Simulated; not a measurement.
# Calculated with an electronic-structure code: NaHI2, single run

The input file (plane waves):

```yaml
crystal:
  lattice:
    - [1.669979, -4.284842, -0.004733]
    - [-0.060038, 2.400557, -3.853447]
    - [4.979044, 4.110462, -0.001276]
  atoms:
    - { symbol: Na, position: [0.985353, 0.996685, 0.983063] }
    - { symbol: H, position: [0.524064, 0.531619, 0.506653] }
    - { symbol: I, position: [0.423899, 0.585784, 0.238513] }
    - { symbol: I, position: [0.600157, 0.434835, 0.751929] }
  symmetry: { detect: false }
kpoints:
  mp_grid: { grid: [5, 5, 3], shift: [0.0, 0.0, 0.0] }
magnetization:
  spin_polarized: true
scf:
  occupations: { method: fermi_dirac, width: 0.0325 }
hamiltonian:
  pseudopotentials: { kind: paw }
  xc: pbe
basis:
  ecutwfc: 420
total_charge: -1.0
output:
  forces: true
  stress: true
  eigenvalues: true
```

Launch command:

```bash
dft run input.yaml --threads 1 --pin off --max-ram 2560MiB --backend cpu --events-out ev --progress --plain --runs-dir out
```

Origin of the cell: a cell with some sites substituted, so it need not be a known compound.

Output (shortened):

```
SCF iter   1: F=—  HF=-16522.489874 eV  Δρ=3.25e-2  dr2=7.26e0  dr2_m=0.00e0  M=0.000 μB ∫|m|=0.000 μB
SCF iter   2: F=—  HF=-16521.071479 eV  Δρ=2.30e-2  dr2=4.03e0  dr2_m=0.00e0  M=0.000 μB ∫|m|=0.000 μB
SCF iter   3: F=—  HF=-16519.032417 eV  Δρ=6.32e-3  dr2=7.67e-2  dr2_m=3.08e-2  M=1.000 μB ∫|m|=1.000 μB  defer=2
SCF iter   4: F=—  HF=-16519.441375 eV  Δρ=5.46e-3  dr2=8.56e-2  dr2_m=2.14e-2  M=0.135 μB ∫|m|=0.206 μB  defer=38
SCF iter   5: F=—  HF=-16519.449643 eV  Δρ=2.50e-3  dr2=1.87e-2  dr2_m=3.31e-3  M=0.116 μB ∫|m|=0.149 μB
SCF iter   6: F=—  HF=-16519.472228 eV  Δρ=3.56e-4  dr2=9.22e-4  dr2_m=0.00e0  M=0.000 μB ∫|m|=0.000 μB
SCF iter   7: F=—  HF=-16519.472515 eV  Δρ=1.74e-4  dr2=1.99e-4  dr2_m=0.00e0  M=0.000 μB ∫|m|=0.000 μB
SCF iter   8: F=—  HF=-16519.472643 eV  Δρ=5.52e-5  dr2=1.45e-5  dr2_m=0.00e0  M=0.000 μB ∫|m|=0.000 μB
SCF iter   9: F=—  HF=-16519.472641 eV  Δρ=1.23e-5  dr2=1.20e-6  dr2_m=0.00e0  M=0.000 μB ∫|m|=0.000 μB
SCF iter  10: F=-16519.472641 eV  HF=-16519.472641 eV  Δρ=3.26e-6  dr2=6.83e-8  dr2_m=0.00e0  M=0.000 μB ∫|m|=0.000 μB
SCF 1 converged in 10 iterations: F = -16519.472641 eV  dr2 = 6.83e-8
SCF converged after 10 iterations
Magnetization: 0.0000 μB (22.5000 up, 22.5000 down)
Absolute magnetization: 0.0000 μB (∫|ρ↑−ρ↓|)
Spin contamination: 0.0000 ħ² per cell (⟨S²⟩ above its minimum at these occupations)
Per-site moments (μB) at R_I (Å): [(0.0, 1.182361), (0.0, 0.608291), (0.0, 0.665761), (0.0, 0.608291)]
Free energy (F): -16519.472641 eV
Harris-Foulkes:  -16519.472641 eV  (|F-HF|=7.38e-9)
Internal energy: -16519.467582 eV  (E = F + TS)
E sigma→0 (E₀):  -16519.470112 eV
Entropy (-TS):   -0.005060 eV (-1.265 meV/atom)
Fermi energy:    8.743431 eV
--- Per-component energies (eV) ---
  E_band       = -1004.651285
  E_kinetic    = 531.798069
  E_local      = -5650.001794  (includes V_loc(G=0)·N_el)
  E_nonlocal   = -61.316098
  E_hartree    = 2691.824449
  E_xc         = -315.253388
  E_vxc        = -333.622146  (∫ρ·V_xc dr)
  E_paw        = -9897.732690  (= ΣΔE_a)
  E_vpaw       = -875.158202  (= ΣTr[D̂ρ^β])
  E_aug_tail   = -0.001521  (compensation charges beyond the density's cutoff)
  E_ewald      = -3818.784609
  E_smearing   = -0.005060  (= −TS)
  E_deformation_potential = -10.814290  (in the stress; not in F)
  Σ components = -16519.472641   (vs F -16519.472641, Δ=0.00e0)
--- Forces (eV/Å), atoms counted from 1 ---
  atom   1  Na     0.250716    -0.080141    -0.242192
  atom   2  H     -2.499603    -0.764793    -1.062677
  atom   3  I     -5.742040    -1.770420    -0.961497
  atom   4  I      7.990943     2.615382     2.266383
  max |Σ_I F_I| component: 2.85e-5 eV/Å
--- Stress (GPa, compression-positive) ---
       31.865057      10.666407       5.461190
       10.666407       6.754239       2.196849
        5.461190       2.196849       4.719750
  P = ⅓ Tr σ = 14.4463 GPa (144.463 kbar)
```

Caveats: charged cell with a uniform background, whose pressure depends on convention; no moments, though an odd count or open d shells may carry them; no spin-orbit coupling, though heavy elements are present; spin is on but no moment was typed; the given cell is far from equilibrium, with atoms too close or a volume far off; the k mesh is coarse if the cell is a metal.

The run took 23 s on 1 thread of Arm Neoverse V1, on a shared host, peak memory 0.41 GiB, from the program's own first density.
